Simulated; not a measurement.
This guess for ScAl2N3 is about to be relaxed.

```cif
data_structure
_symmetry_space_group_name_H-M 'P-3m1'
_symmetry_Int_Tables_number 164
_cell_length_a 3.1968
_cell_length_b 3.1968
_cell_length_c 7.8098
_cell_angle_alpha 90.000
_cell_angle_beta 90.000
_cell_angle_gamma 120.000
_cell_volume 69.12
loop_
_atom_site_label
_atom_site_type_symbol
_atom_site_symmetry_multiplicity
_atom_site_Wyckoff_symbol
_atom_site_fract_x
_atom_site_fract_y
_atom_site_fract_z
_atom_site_occupancy
Sc1 Sc 1 a 0.00000 0.00000 0.00000 1
Al1 Al 2 d 0.66667 0.33333 0.66670 1
N1 N 2 d 0.33333 0.66667 0.83330 1
N2 N 1 b 0.00000 0.00000 0.50000 1
```

Method: DFT PBE, scalar-relativistic, plane waves, PAW. Cutoff 420 eV, Gaussian smearing, Γ-centred meshes. Cell and atoms relax first on a coarse mesh, the cell is then made exact in the group found at 0.06 to 0.08 Å, and last on a converged mesh; the steps can't lower the symmetry of their start. No spin polarisation.

A guess keeps its type if space group and coordination stay and the shape of the cell changes little (axis ratios within about 15 %, angles within 6°); the volume may change.

Problem. Will the relaxed cell still be of the starting type?

Solution. It keeps its type. The symmetry stays P-3m1 (No. 164). The volume per atom shrinks by 17.8 %, from 11.5 to 9.5 Å³. The shortest distance goes from 2.26 Å (Al–N and Sc–N) to 2.07 Å (Al–N). The ratio c/a of the conventional cell changes by a factor of 1.00. Counting neighbours within 15 % of an atom's shortest distance, the start has Al 6, N 6, Sc 6 and the end Al 6, N 6, Sc 6.

The last run used a 12×12×4 mesh (in the run's order of axes) for its 6-atom cell and Gaussian smearing of 0.02 eV. A later test with randomly moved atoms came back to the same energy, though modes that don't fit the test's cell weren't probed. Another cell of the same search, in Cmc2_1, lies 88 meV/atom lower, so this cell isn't the stable form at this level.

Time and hardware: 3 of the runs behind this (PBE cell relaxation; inputs of 6 to 12 atoms) took 4.5 to 66 s of wall time each, on one thread of Intel Xeon 6975P-C (Granite Rapids). Launch command: `dft run input.yaml --threads 1 --pin off --max-ram 2560MiB --backend cpu --events-out ev --progress --plain --runs-dir out`. The hosts were shared with other jobs. The program was a development build.
